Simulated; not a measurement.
ZrO₂: Quadrupolar parameters

The cell is a measured structure from the Crystallography Open Database (COD), its atoms then relaxed with PBE in this cell.

```cif
data_ZrO2
_symmetry_space_group_name_H-M 'P2_1/c'
_symmetry_Int_Tables_number 14
_cell_length_a 5.1054
_cell_length_b 5.2083
_cell_length_c 5.2539
_cell_angle_alpha 90.000
_cell_angle_beta 98.868
_cell_angle_gamma 90.000
loop_
_atom_site_label
_atom_site_type_symbol
_atom_site_symmetry_multiplicity
_atom_site_Wyckoff_symbol
_atom_site_fract_x
_atom_site_fract_y
_atom_site_fract_z
Zr Zr 4 e 0.2771 0.0411 0.2099
O5 O 4 e 0.0782 0.3511 0.3287
O9 O 4 e 0.4461 0.7593 0.4826
```

One atom of each set is listed.

Method: Kohn–Sham DFT, r2SCAN, plane waves and PAW (field gradients read without the response of the frozen cores, which leaves them typically 4 to 6 % off), scalar-relativistic, 500 eV cutoff, Γ-centred 5×5×5 k-points, Fermi–Dirac smearing 0.02 eV.

Conventions: |V_zz| ≥ |V_yy| ≥ |V_xx|, η = (V_xx − V_yy)/V_zz, C_Q = eQV_zz/h. ν_Q = 3|C_Q|/[2I(2I − 1)].

Zr-91: I = 5/2, Q = -176.0 mb; 17O: I = 5/2, Q = -25.58 mb. Quadrupole moments are those of Pyykkö's year-2017 table.

Q: What field gradients does the calculation give at each kind of site?

A: 

```
site  atoms          first shell  C_Q (MHz)     η  ν_Q (MHz)
  Zr      4   7 O at 2.05–2.23 Å      -27.0  0.23       4.06
  O5      4  3 Zr at 2.05–2.18 Å     -0.782  0.99      0.117
  O9      4  4 Zr at 2.14–2.23 Å      0.777  0.86      0.117
```

At this cell the principal stresses reach 5 GPa in size with r2SCAN, which can matter for small gradients. Without spin–orbit coupling (the program notes it for Zr) the gradients can shift by some per cent, and by up to a factor of two, as the program warns. Where η is near 1 the sign of V_zz means little.

Timing: the run behind this (12 atoms in its input) took 24 s of wall time on one thread of AMD EPYC 9R14 (Zen 4), with a peak memory of 0.86 GiB. The command was `dft run input.yaml --threads 1 --pin off --max-ram 3072MiB --backend cpu --events-out ev --progress --plain --runs-dir out`. The host was shared, so the time is rough. The program was a development build.
